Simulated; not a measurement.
# How far is this Al6Co5Ni from the hull?

All numbers below come from an electronic-structure code, DFT PBE, scalar-relativistic, plane waves, PAW. All cells share a 420 eV cutoff and Γ-centred k meshes spaced at most about 0.3 Å⁻¹ (about 0.25 or finer for metals, 2π included). Spin is collinear in cells that carry moments; the others ran without spin or lost their moments.

Formation energies are uncorrected and refer to the elements' standard structures at the same level.

Temperature and zero-point effects are left out. The k mesh leaves some 4 meV/atom of noise in the energy of each metallic cell. The magnetic state reached may not be the lowest.

The competitors are the elements and 19 reference phases of this chemical system (from databases or known types, among them Al2CoNi, Al2Ni3, Al3Co, Al3Ni, Al3Ni2, Al3Ni5, Al4Ni3, Al5Co2), relaxed at the same level; some compounds that the Crystallography Open Database lists (Al13Co4) aren't among them, so the margin is a lower bound.

The candidate was reached from: Ni/Co ordered on a cell of AlNi.

Space group P4/mmm (No. 123). a = 4.033 Å, b = 4.033 Å, c = 8.633 Å, α = 90.00°, β = 90.00°, γ = 90.00°
```
atom  site  symmetry       x       y       z
  Al    4i      2mm. 0.0000  0.5000  0.8317
  Al    2e      mmm. 0.0000  0.5000  0.5000
  Co    2g       4mm  0.0000  0.0000  0.6661
  Ni    1a     4/mmm  0.0000  0.0000  0.0000
  Co    2h       4mm  0.5000  0.5000  0.6671
  Co    1c     4/mmm  0.5000  0.5000  0.0000
```

The lowest competing mixture at this composition:

| phase | space group | source | share of atoms | ΔE_f (eV/atom) |
| --- | --- | --- | --- | --- |
| AlCo | Pm-3m (No. 221) | Materials Project | 0.8333 | -0.592 |
| AlNi | P4/mmm (No. 123) | Materials Project | 0.1667 | -0.653 |

Q: What are the hull's energy here, the candidate's formation energy and its margin?

A: The hull lies at -0.602 eV/atom, the weighted sum of the last column. The candidate has -0.590 eV/atom, which is at least 12 meV/atom above it. The candidate matches no cell in the subsets of the Crystallography Open Database and the Materials Project at hand. Whether it is a true minimum wasn't tested by phonons. It carries parallel moments up to 0.2 μB.
